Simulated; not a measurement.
**Polymorphs of H4RuCl**

Method: DFT PBE, scalar-relativistic, plane waves, PAW. Settings: cutoff 420 eV, Γ-centred meshes spaced at most about 0.3 Å⁻¹, and about 0.25 Å⁻¹ or finer for metals (2π included), Gaussian smearing. Spin is collinear in cells that carry moments; the others ran without spin or lost their moments.

Energies over the elements count from the elements' standard structures at the same level (Cl₂, H₂ as molecules), with no fitted energy shifts.

These are static total energies at zero pressure. Larger cells and other orderings weren't all tried, so the list isn't exhaustive. Weakly bound directions are ill-defined at this level, which has no dispersion term (P4/mmm at 11.3 Å³/atom, P-43m), and this can change margins and order among such cells. With hydrogen, zero-point motion can shift formation energies by some tens of meV/atom. The magnetic state reached may not be the lowest.

Invented guesses were relaxed alike, and ends that match in structure, energy and magnetic state were merged. ΔE counts from the first row. Coordination counts Cl or H atoms around Ru (for each partner element, those within 1.25 times its shortest distance or 1.15 times the sum of covalent radii, where it is the nearest in units of that sum or under 1.3). The ends were matched against large subsets of the Crystallography Open Database and the Materials Project, so a missing match doesn't prove that a structure is unreported.

| # | reached from | type and space group | atoms | Å³/atom | coordination | ΔE (meV/atom) | gap on mesh (eV) | moments | in databases |
| --- | --- | --- | --- | --- | --- | --- | --- | --- | --- |
| 1 | Na4SeS type (P4/mmm) | P4/mmm (No. 123) | 6 | 11.3 | Ru 8 | 0 | 0.00 | none | no match |
| 2 | NbVB4 type (P6/mmm) | P6/mmm (No. 191) | 6 | 7.6 | Ru 14 | 260 | 0.00 | none | no match |
| 3 | H4BrN type (P-43m) | P-43m (No. 215) | 6 | 12.7 | Ru 4 | 397 | 0.00 | parallel, 0.5 μB | no match |
| 4 | RbAlF4 type (P4/mmm) | P4/mmm (No. 123) | 6 | 9.6 | Ru 6 | 447 | 0.00 | parallel, 1.0 μB | no match |
| 5 | ZrNi4Sn type (F-43m) | F-43m (No. 216) | 6 | 7.7 | Ru 4 | 919 | 0.00 | none | no match |

The lowest: Space group P4/mmm (No. 123), tetragonal, a = 2.751 Å, c = 8.941 Å. Around H lie 2 Ru at 1.76 Å, 4 H at 1.95 Å and 1 H at 2.21 Å; around Ru lie 8 H at 1.76 Å; Cl is surrounded by 4 Cl at 2.75 Å. Its energy over the elements is +0.21 eV/atom. A positive value: parting into the elements would lower its energy. An observed structure of this formula, if there is one, may be missing.

```xyz
6
Lattice="2.7513 0.0000 0.0000 0.0000 2.7513 0.0000 0.0000 0.0000 8.9409" Properties=species:S:1:pos:R:3 pbc="T T T"
H     1.3757    0.0000    5.5735
H     0.0000    1.3757    3.3674
H     1.3757    0.0000    3.3674
H     0.0000    1.3757    5.5735
Ru    1.3757    1.3757    4.4704
Cl    0.0000    0.0000    0.0000
```

The second: Space group P6/mmm (No. 191), hexagonal, a = 3.098 Å, c = 5.500 Å. H has 1 H at 1.68 Å, 3 H at 1.79 Å, 3 Ru at 1.98 Å, 3 H at 2.45 Å and 3 Cl at 2.62 Å; Ru has 12 H at 1.98 Å and 2 Cl at 2.75 Å; Cl has 12 H at 2.62 Å and 2 Ru at 2.75 Å. Counting Cl or H atoms around Ru, the first has Ru 8 and the second has Ru 14. Shaken at random and relaxed again, row 1 came back. Cells without such a test can be saddle points. Some structure types and database cells were kept out of the candidates from the start, so a known form may be missing.
